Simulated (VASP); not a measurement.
## HgS: band structure with AM05

Crystal: HgS.

```xyz
2
Lattice="3.8424 0.0000 0.0000 -1.9212 3.3276 0.0000 0.0000 0.0000 3.4918" Properties=species:S:1:pos:R:3 pbc="T T T"
Hg    0.0000    0.0000    0.0000
S     0.0000    2.2184    1.7459
```

The cell was built by a generator and needn't be a form met in nature.

```yaml
Program: VASP 6.6.1
Task: band structure
Functional: AM05
Potentials_or_basis: VASP PAW PBE potentials, release 64 (Hg, S)
Cutoff: 520 eV
k_mesh: 8 × 8 × 8
Occupations: fermi-dirac, width 0.05 eV
Spin: no spin polarisation
Further_INCAR_settings: ALGO = Normal; EDIFF = 1e-07; NBANDS = 16
```

- Band gap along the path: none (metal or under the smearing width)

Levels at the corners of the path, in eV from the Fermi level:
```csv
point,band 6,band 7,band 8,band 9,band 10,band 11,band 12,band 13
Γ,-5.79,-1.36,-1.15,-0.46,-0.46,6.91,6.91,7.43
M,-5.80,-4.86,-1.85,0.17,1.69,5.49,8.04,8.44
M,-5.80,-4.86,-1.85,0.17,1.69,5.49,8.04,8.44
K,-5.60,-4.81,-3.47,0.36,3.83,5.77,6.79,8.51
K,-5.60,-4.81,-3.47,0.36,3.83,5.77,6.79,8.51
Γ,-5.79,-1.36,-1.15,-0.46,-0.46,6.91,6.91,7.43
Γ,-5.79,-1.36,-1.15,-0.46,-0.46,6.91,6.91,7.43
A,-6.11,-4.87,-0.11,-0.11,3.84,4.16,8.84,8.84
A,-6.11,-4.87,-0.11,-0.11,3.84,4.16,8.84,8.84
L,-5.50,-3.35,-2.86,-1.11,0.06,5.46,5.81,6.76
L,-5.50,-3.35,-2.86,-1.11,0.06,5.46,5.81,6.76
H,-5.32,-3.07,-2.68,-1.16,-0.57,2.54,7.34,9.41
H,-5.32,-3.07,-2.68,-1.16,-0.57,2.54,7.34,9.41
A,-6.11,-4.87,-0.11,-0.11,3.84,4.16,8.84,8.84
L,-5.50,-3.35,-2.86,-1.11,0.06,5.46,5.81,6.76
M,-5.80,-4.86,-1.85,0.17,1.69,5.49,8.04,8.44
K,-5.60,-4.81,-3.47,0.36,3.83,5.77,6.79,8.51
H,-5.32,-3.07,-2.68,-1.16,-0.57,2.54,7.34,9.41
```

Wall time 2.2 min on 1 thread of Intel(R) Xeon(R) Platinum 8488C (Sapphire Rapids) (shared host), peak memory 0.25 GiB.

Caveat: the log is that of the step along the path at fixed density, whose energy, stress, charges and moments have no meaning; spin-orbit coupling is left out, which moves the levels of the heavy elements.
